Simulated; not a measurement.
The elements of this relaxed trial crystal are hidden behind letters.

```
lattice vectors (Å)
   4.2809    0.0000    0.0000
   0.0000    4.2765    6.0316
   0.0000   -4.2765    6.0316
fractional positions
X 0.0000 0.9992 0.9992
X 0.5000 0.9979 0.5019
X 0.5000 0.5019 0.9979
Z 0.0000 0.5008 0.5008
Q 0.5000 0.3690 0.3690
Q 0.0000 0.3721 0.8839
Q 0.0000 0.8839 0.3721
Q 0.5000 0.8753 0.8753
```

All numbers below come from an electronic-structure code, DFT PBE, scalar-relativistic, plane waves, PAW. The final run on the 8-atom cell used 420 eV, a Γ-centred 6×4×4 mesh, 0.02 eV smearing and no spin polarisation.

| Quantity | Value |
| --- | --- |
| Space group | Amm2 (No. 38) |
| Conventional cell | a = 4.281 Å, b = 8.553 Å, c = 12.063 Å |
| Volume per atom | 27.61 Å³ |
| Density | 3.77 g/cm³ |
| Formation energy | −1.098 eV/atom |
| Gap on the 6×4×4 mesh of the 8-atom cell | 1.78 eV |

Energies are uncorrected and count from the elements' standard states at the same level.

**Question.** X is an s-block element of period 3, Z is a d-block element of period 5 and Q is a p-block element of period 4. Which elements are they?

**Answer.** X = Mg, Z = Cd, Q = Se, so the formula is Mg3CdSe4. Density times volume gives a mean mass of 3.77 × 27.61/1.6605 = 62.7 u per atom, and this set has 62.7 u. Mg on a site of symmetry mm2 has 4 Se at 2.60–2.61 Å; Cd is surrounded by 4 Se at 2.67 Å; around Se on a site of symmetry mm2 lie 2 Mg at 2.59 Å and 2 Cd at 2.67 Å; 3 more sites not described. Other sets within the hints have nearly the same mass, so mass alone doesn't settle it; this one was computed.

Kohn–Sham gaps at this level usually fall short of measured ones. Symmetry constrained the relaxation, so the result can be a saddle point.

Of two of the runs behind this (PBE cell relaxation; inputs of 8 atoms), the shorter took 17 s of wall time and the longer 93 s, on one thread of Intel Xeon Platinum 8559C (Emerald Rapids). Launch command: `dft run input.yaml --threads 1 --pin off --max-ram 2560MiB --backend cpu --events-out ev --progress --plain --runs-dir out`. The hosts were shared, and the program was a development build.
